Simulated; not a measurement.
# Zn4SeS3 and its competing phases

All numbers below come from DFT PBE, scalar-relativistic, plane waves, PAW. All cells share a 420 eV cutoff and Γ-centred k meshes spaced at most about 0.3 Å⁻¹ (2π included). No spin polarisation.

Energies over the elements count from the elements' standard structures at the same level, with no fitted energy shifts.

All energies are static (0 K, no zero-point motion). The reference forms of S and Se are held partly by dispersion forces, which this level lacks.

The competitors are the elements and 5 reference phases of this chemical system (from databases or known types: Zn2SeS, ZnS, ZnS2, ZnSe, ZnSe2), relaxed at the same level; other known phases may be missing.

The candidate was reached from: Se and S ordered on zinc blende sites.

```cif
data_structure
_symmetry_space_group_name_H-M 'P-43m'
_symmetry_Int_Tables_number 215
_cell_length_a 5.5156
_cell_length_b 5.5156
_cell_length_c 5.5156
_cell_angle_alpha 90.000
_cell_angle_beta 90.000
_cell_angle_gamma 90.000
_cell_volume 167.79
loop_
_atom_site_label
_atom_site_type_symbol
_atom_site_symmetry_multiplicity
_atom_site_Wyckoff_symbol
_atom_site_fract_x
_atom_site_fract_y
_atom_site_fract_z
_atom_site_occupancy
Zn1 Zn 4 e 0.74361 0.74361 0.74361 1
Se1 Se 1 a 0.00000 0.00000 0.00000 1
S1 S 3 c 0.50000 0.50000 0.00000 1
```

The lowest competing mixture at this composition:

| phase | space group | source | share of atoms | ΔE_f (eV/atom) |
| --- | --- | --- | --- | --- |
| ZnS | F-43m (No. 216) | COD | 0.7500 | -0.822 |
| ZnSe | F-43m (No. 216) | Materials Project | 0.2500 | -0.713 |

Task: What are the hull's energy here, the candidate's formation energy and its margin?

Result: The hull lies at -0.795 eV/atom, the weighted sum of the last column. The candidate has -0.787 eV/atom, which is 8 meV/atom above it. The candidate matches no cell in the subsets of the Crystallography Open Database and the Materials Project at hand. Such a margin is small enough for a metastable phase. Whether it is a true minimum wasn't tested by phonons.
